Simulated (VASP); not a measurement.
A run of VASP 6.6.1 is set up as follows.

File INCAR:

```
SYSTEM = GdO
PREC = Accurate
ENCUT = 520
EDIFF = 1E-6
ISMEAR = 0
SIGMA = 0.05
LREAL = .FALSE.
LASPH = .TRUE.
NELM = 120
ALGO = Normal
ISIF = 2
LWAVE = .FALSE.
LCHARG = .FALSE.
ISPIN = 2
MAGMOM = 0 0
LORBIT = 11
LMAXMIX = 6
LDAU = .TRUE.
LDAUTYPE = 2
LDAUL = 3 -1
LDAUU = 3 0
LDAUJ = 0 0
LDAUPRINT = 1
GGA = PE
```

File KPOINTS:

```
regular mesh
0
G
  7 7 7
  0 0 0
```

File POSCAR:

```
GdO
1.0
    2.8018137600      0.0000000000      0.0000000000
    0.0000000000      2.8018137600      0.0000000000
    0.0000000000      0.0000000000      2.8018137600
Gd O
1 1
Direct
    0.0000000000      0.0000000000      0.0000000000
    0.5000000000      0.5000000000      0.5000000000
```

Potentials or basis: VASP PAW PBE potentials, release 64 (Gd, O).

The run is started by

```sh
$ cat potpaw_PBE.64/Gd/POTCAR potpaw_PBE.64/O/POTCAR > POTCAR
$ mpirun -np 1 vasp_std > vasp.out
```

**Question.** Predict the net moment.

**Answer.** 7.07 μB per cell.

**Question.** Predict the pressure.

**Answer.** 51.3 GPa.

**Question.** Predict the site moments.

**Answer.** Gd +6.84; O -0.02 μB.

Eigenvalues of the final occupation matrices:
```tsv
site	spin	trace	eigenvalues
site 1 f	1	6.93	0.99 0.99 0.99 0.99 0.99 0.99 1.00
site 1 f	2	0.11	0.01 0.01 0.01 0.02 0.02 0.02 0.02
```

Caveat: the pressure on the cell as given is tens of GPa; the bands computed are all filled at some k points, so no gap is given; spin-orbit coupling is left out, which moves the levels of the heavy elements; a cell with one magnetic atom can't hold antiferromagnetic order, which such compounds often take.

Time and hardware: the PBE+U single point behind this (2 atoms in its input) needed 54 s of wall time on one MPI rank of Intel Xeon Platinum 8488C (Sapphire Rapids). The host was shared, so the time is rough.
